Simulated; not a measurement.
input.yaml

```yaml
crystal:
  lattice:
    - [2.471523226, 0.0, 0.0]
    - [-1.235761613, 2.1404018997, 0.0]
    - [0.0, 0.0, 4.0271144694]
  atoms:
    - { symbol: Co, position: [0.3333333333, 0.6666666667, 0.25], spin: 1.891 }
    - { symbol: Co, position: [0.6666666667, 0.3333333333, 0.75], spin: 1.891 }
hamiltonian:
  xc: r2scan
  pseudopotentials:
    kind: paw
    paw:
      Co: "pseudopotentials/Co.paw"
basis:
  ecutwfc: 500
  fft_grid_basis: typed
kpoints:
  mp_grid: { grid: [15, 15, 8], shift: [0, 0, 0] }
magnetization:
  spin_polarized: true
scf:
  occupations: { method: methfessel_paxton, width: 0.01 }
  lower_state_search: "off"
output:
  stress: true
```

Terminal output

```
Engine: dft, x86_64-unknown-linux-gnu
Pseudopotentials: kind: paw
Pseudopotential: Co, paw, valence charge 17, recommended cutoff 500 eV (meta_gga) 
Functional definition: r2SCAN
  parameter k0 = 0.174
  parameter k1 = 0.065
  parameter a1 = 4.9479
  exchange = r2scan_x(k0 = k0, k1 = k1, a1 = a1)
  correlation = r2scan_c
Crystal: 2 atoms, lattice volume = 21.304 Å³
Basis set: ecut = 500 eV, 549 PW (Γ), exchange–correlation on 80×80×120 points (64 copies of the dense FFT grid, shifted against one another)
Bands: 23, of which v1, the nominal top of the filled ones, is band 17 counted from 1 (16 counted from 0)
Symmetry: 24 space group operations
Space group: P63/mmc (ITA 194), of the structure as read, at distance tolerance 2.8e-5 Å
Magnetic group: BNS 194.263 (UNI 1493), of the structure as read, at distance tolerance 2.8e-5 Å
k-points: 135 of 1800
Non-local potential: Co, projectors of the file, l = 0: 3, l = 1: 2, l = 2: 3, l = 3: 1
PAW form: soft (Blöchl's): semilocal exchange-correlation on the pseudo side does not see the compensation charge
PAW frozen core: Co, regenerated for the run's functional (the file was generated under x = pbe(κ = 0.804, μ = 0.2195149727645171), c = pbe(β = 0.06672455060314922))
PAW one-centre angular grid: Co, 590 points (default); XC on 160 Gauss nodes
Initial density: superposition of atomic densities (chi_scale 0.1, normalization cell)
Starting moments: Σ|m| = 3.782 μB on 2 of 2 sites
Initial wavefunctions: pseudopotential atomic-orbital guess
Functional: x = r2scan, c = r2scan; τ floored in thin density (d = 2e-4 eV/Å³)
iter 1 solved again at ethr=5.48e-4 eV; its pass at ethr=3.10e-3 eV (dr2=1.86e-1 eV) is discarded
SCF iter   1: F=—  HF=-10262.483592 eV  |F-HF|=—  |Δ(HF+E_count)|=         —  Δρ=5.44e-2 (↑2.19e-2 ↓5.44e-2)  dr2=1.86e-1  dr2_τ=7.73e-2  dr2_m=2.60e-1  M=3.421 μB ∫|m|=3.534 μB  β_m=0.30  ethr=5.48e-4  ⟨swp⟩=1.0  Hψ=32393  notcnv=0
SCF iter   2: F=—  HF=-10262.745207 eV  |F-HF|=—  |Δ(HF+E_count)|=   2.62e-1  S|Δr|=    0.00e0  Δρ=3.14e-2 (↑2.55e-2 ↓3.14e-2)  dr2=1.44e-2  dr2_τ=1.21e-2  dr2_m=1.55e-1  M=3.371 μB ∫|m|=3.586 μB  β_m=0.30  ethr=5.46e-4  ⟨swp⟩=2.2  Hψ=10410  notcnv=0  κ⁻¹=1.0e0(r=1)
SCF iter   3: F=—  HF=-10262.852334 eV  |F-HF|=—  |Δ(HF+E_count)|=   1.07e-1  S|Δr|=    0.00e0  Δρ=2.62e-2 (↑2.19e-2 ↓2.62e-2)  dr2=7.35e-3  dr2_τ=5.21e-3  dr2_m=1.11e-1  M=3.371 μB ∫|m|=3.658 μB  β_m=1.00  ethr=4.23e-5  ⟨swp⟩=2.6  Hψ=11945  notcnv=0  defer=37  κ⁻¹=5.7e-3(r=2)
SCF iter   4: F=—  HF=-10262.962568 eV  |F-HF|=—  |Δ(HF+E_count)|=   1.10e-1  S|Δr|=    0.00e0  Δρ=1.44e-2 (↑1.44e-2 ↓8.72e-3)  dr2=3.22e-3  dr2_τ=2.72e-4  dr2_m=2.59e-2  M=3.371 μB ∫|m|=3.845 μB  β_m=1.00  ethr=2.16e-5  ⟨swp⟩=3.3  Hψ=16229  notcnv=0  defer=179  κ⁻¹=1.3e-4(r=3)
SCF iter   5: F=—  HF=-10262.986315 eV  |F-HF|=—  |Δ(HF+E_count)|=   2.37e-2  S|Δr|=    0.00e0  Δρ=4.96e-3 (↑4.96e-3 ↓4.57e-3)  dr2=4.48e-5  dr2_τ=3.26e-5  dr2_m=4.40e-3  M=3.371 μB ∫|m|=3.926 μB  β_m=1.00  ethr=9.46e-6  ⟨swp⟩=2.9  Hψ=11882  notcnv=0  defer=350  κ⁻¹=1.4e-5(r=4)
SCF iter   6: F=—  HF=-10263.010096 eV  |F-HF|=—  |Δ(HF+E_count)|=   2.38e-2  S|Δr|=    0.00e0  Δρ=2.21e-3 (↑2.21e-3 ↓2.03e-3)  dr2=3.32e-5  dr2_τ=4.32e-6  dr2_m=8.46e-4  M=3.371 μB ∫|m|=3.961 μB  β_m=1.20  ethr=1.32e-7  ⟨swp⟩=3.0  Hψ=13611  notcnv=0  defer=385
Mixer restart at iter 6: flushing history
spin-set hold released at iteration 6 (site moments contracting): the magnetisation degrees of freedom join the quasi-Newton model from the next iteration; the mixer history was flushed
SCF iter   7: F=—  HF=-10263.026173 eV  |F-HF|=—  |Δ(HF+E_count)|=   1.61e-2  S|Δr|=    0.00e0  Δρ=1.04e-3 (↑1.04e-3 ↓9.39e-4)  dr2=2.40e-5  dr2_τ=4.06e-6  dr2_m=1.68e-4  M=3.371 μB ∫|m|=3.984 μB  β_m=1.20  ethr=9.75e-8  ⟨swp⟩=2.9  Hψ=12940  notcnv=0  defer=391  κ⁻¹=1.0e0(r=1)
SCF iter   8: F=—  HF=-10263.042569 eV  |F-HF|=—  |Δ(HF+E_count)|=   1.64e-2  S|Δr|=    0.00e0  Δρ=4.61e-4 (↑4.47e-4 ↓4.61e-4)  dr2=1.29e-5  dr2_τ=1.61e-6  dr2_m=2.87e-5  M=3.371 μB ∫|m|=4.008 μB  β_m=1.20  ethr=7.06e-8  ⟨swp⟩=3.0  Hψ=14838  notcnv=0  defer=393  κ⁻¹=1.2e-2(r=2)
SCF iter   9: F=—  HF=-10263.049651 eV  |F-HF|=—  |Δ(HF+E_count)|=   7.08e-3  S|Δr|=    0.00e0  Δρ=1.59e-4 (↑1.08e-4 ↓1.59e-4)  dr2=4.63e-6  dr2_τ=1.60e-7  dr2_m=5.55e-7  M=3.370 μB ∫|m|=4.030 μB  β_m=1.20  ethr=3.80e-8  ⟨swp⟩=3.0  Hψ=16278  notcnv=0  defer=393  κ⁻¹=2.7e-3(r=3)
SCF iter  10: F=—  HF=-10263.049824 eV  |F-HF|=—  |Δ(HF+E_count)|=   1.73e-4  S|Δr|=    0.00e0  Δρ=5.99e-4 (↑4.73e-4 ↓5.99e-4)  dr2=4.94e-6  dr2_τ=7.29e-7  dr2_m=5.44e-5  M=3.377 μB ∫|m|=4.041 μB  β_m=1.20  ethr=1.36e-8  ⟨swp⟩=2.7  Hψ=12166  notcnv=0  defer=394  κ⁻¹=2.2e-3(r=4)
SCF iter  11: F=—  HF=-10263.049817 eV  |F-HF|=—  |Δ(HF+E_count)|=   6.31e-6  S|Δr|=    0.00e0  Δρ=6.26e-4 (↑5.00e-4 ↓6.26e-4)  dr2=5.15e-6  dr2_τ=8.70e-7  dr2_m=6.00e-5  M=3.378 μB ∫|m|=4.043 μB  β_m=1.20  ethr=1.36e-8  ⟨swp⟩=2.1  Hψ=7745  notcnv=0  defer=394  κ⁻¹=1.5e-5(r=5)
SCF iter  12: F=—  HF=-10263.049812 eV  |F-HF|=—  |Δ(HF+E_count)|=   5.29e-6  S|Δr|=    0.00e0  Δρ=6.62e-4 (↑5.30e-4 ↓6.62e-4)  dr2=5.54e-6  dr2_τ=9.79e-7  dr2_m=6.74e-5  M=3.378 μB ∫|m|=4.043 μB  β_m=1.20  ethr=1.36e-8  ⟨swp⟩=1.0  Hψ=5816  notcnv=0  defer=394  κ⁻¹=1.1e-5(r=6)
SCF iter  13: F=—  HF=-10263.049852 eV  |F-HF|=—  |Δ(HF+E_count)|=   4.00e-5  S|Δr|=    0.00e0  Δρ=9.49e-5 (↑9.49e-5 ↓9.25e-5)  dr2=2.01e-7  dr2_τ=3.49e-8  dr2_m=1.52e-6  M=3.396 μB ∫|m|=4.060 μB  β_m=1.20  ethr=1.36e-8  ⟨swp⟩=2.7  Hψ=11861  notcnv=0  defer=394  κ⁻¹=7.2e-7(r=7)
SCF iter  14: F=—  HF=-10263.049847 eV  |F-HF|=—  |Δ(HF+E_count)|=   4.79e-6  S|Δr|=    0.00e0  Δρ=2.77e-4 (↑2.43e-4 ↓2.77e-4)  dr2=5.52e-7  dr2_τ=2.12e-7  dr2_m=1.30e-5  M=3.395 μB ∫|m|=4.059 μB  β_m=1.20  ethr=2.94e-10  ⟨swp⟩=4.8  Hψ=22853  notcnv=0  κ⁻¹=7.0e-7(r=8)
SCF iter  15: F=—  HF=-10263.049875 eV  |F-HF|=—  |Δ(HF+E_count)|=   2.77e-5  S|Δr|=    0.00e0  Δρ=1.62e-5 (↑1.62e-5 ↓1.44e-5)  dr2=1.89e-8  dr2_τ=3.44e-9  dr2_m=2.37e-8  M=3.396 μB ∫|m|=4.060 μB  β_m=1.20  ethr=2.94e-10  ⟨swp⟩=2.9  Hψ=26400  notcnv=0  κ⁻¹=1.4e-6(r=8)
SCF iter  16: F=—  HF=-10263.049878 eV  |F-HF|=—  |Δ(HF+E_count)|=   2.96e-6  S|Δr|=    0.00e0  Δρ=4.44e-5 (↑3.43e-5 ↓4.44e-5)  dr2=1.84e-8  dr2_τ=4.30e-9  dr2_m=3.01e-7  M=3.395 μB ∫|m|=4.058 μB  β_m=1.20  ethr=5.56e-11  ⟨swp⟩=4.9  Hψ=23170  notcnv=0  κ⁻¹=9.6e-7(r=8)
SCF iter  17: F=—  HF=-10263.049878 eV  |F-HF|=—  |Δ(HF+E_count)|=   8.40e-8  S|Δr|=    0.00e0  Δρ=3.05e-5 (↑2.41e-5 ↓3.05e-5)  dr2=7.73e-9  dr2_τ=1.65e-9  dr2_m=1.45e-7  M=3.395 μB ∫|m|=4.058 μB  β_m=1.20  ethr=5.42e-11  ⟨swp⟩=3.6  Hψ=17435  notcnv=0  κ⁻¹=6.8e-7(r=8)
SCF iter  18: F=—  HF=-10263.049878 eV  |F-HF|=—  |Δ(HF+E_count)|=   9.00e-8  S|Δr|=    0.00e0  Δρ=2.11e-5 (↑1.69e-5 ↓2.11e-5)  dr2=4.39e-9  dr2_τ=6.40e-10  dr2_m=6.99e-8  M=3.396 μB ∫|m|=4.059 μB  β_m=1.20  ethr=2.27e-11  ⟨swp⟩=3.8  Hψ=17824  notcnv=0  κ⁻¹=5.6e-7(r=8)
SCF iter  19: F=-10263.049878 eV  HF=-10263.049878 eV  |F-HF|=4.35e-9  |Δ(HF+E_count)|=   1.33e-7  S|Δr|=    0.00e0  Δρ=3.75e-6 (↑2.19e-6 ↓3.75e-6)  dr2=4.32e-10  dr2_τ=7.44e-11  dr2_m=1.38e-9  M=3.396 μB ∫|m|=4.059 μB  ethr=1.29e-11  ⟨swp⟩=4.1  Hψ=19876  notcnv=0
SCF 1 converged in 19 iterations: F = -10263.049878 eV  dr2 = 4.32e-10
this state was not tested for a lower state beside it, because cold or Methfessel-Paxton smearing, or corrected tetrahedra, fill the levels in a way that the test cannot read (fill_not_monotonic; see scf.lower_state_search)
SCF converged after 19 iterations
Magnetization: 3.3960 μB (18.6980 up, 15.3020 down)
Absolute magnetization: 4.0634 μB (∫|ρ↑−ρ↓|, with the PAW one-centre terms)
Spin contamination: 0.1426 ħ² per cell (⟨S²⟩ above its minimum at these occupations)
Per-site moments (μB) at R_I (Å): [(1.842241687682625, 1.018010812546005), (1.842241687682625, 1.018010812546005)]
Free energy (F): -10263.049878 eV
Harris-Foulkes:  -10263.049878 eV  (|F-HF|=4.35e-9)
Internal energy: -10263.049874 eV  (E = F + TS)
E sigma→0 (E₀):  -10263.049877 eV
Entropy (-TS):   -0.000004 eV (-0.002 meV/atom)
Fermi energy:    19.189880 eV
--- Per-component energies (eV) ---
  E_band       = -524.711734
  E_kinetic    = 909.180482
  E_local      = -5615.723526  (includes V_loc(G=0)·N_el)
  E_nonlocal   = 912.107248
  E_hartree    = 2357.732708
  E_xc         = -315.637510
  E_vxc        = -460.466689  (∫ρ·V_xc dr)
  E_paw        = -3047.553526  (= ΣΔE_a)
  E_vpaw       = -1014.771236  (= ΣTr[D̂ρ^β])
  E_aug_tail   = 0.000074  (compensation charges beyond the density's cutoff)
  E_vtau       = 29.495223  (kinetic-family band-sum trace: ∫τ·v_τ [+ j·A + Jᵃ·Aᵃ] dr)
  E_ewald      = -5462.565411
  E_core_change = -0.590412  (= ΣΔE_core)
  E_smearing   = -0.000004  (= −TS)
  E_closure    = -0.000000  (closes the sum)
  Σ components = -10263.049878   (vs F -10263.049878, Δ=0.00e0)
--- Stress (GPa, compression-positive) ---
       -1.670918       0.000000       0.000000
        0.000000      -1.670918      -0.000000
        0.000000      -0.000000      -1.832202
  P = ⅓ Tr σ = -1.7247 GPa (-17.247 kbar)
```

Launched by

```sh
dft run input.yaml --threads 1 --pin off --max-ram 3584MiB --backend cpu --events-out ev --progress --plain --runs-dir out
```

On 1 thread of Intel(R) Xeon(R) Platinum 8259CL CPU @ 2.50GHz (Skylake/Cascade Lake) (shared host) this took about 61 s of wall time and 50 s of CPU time.
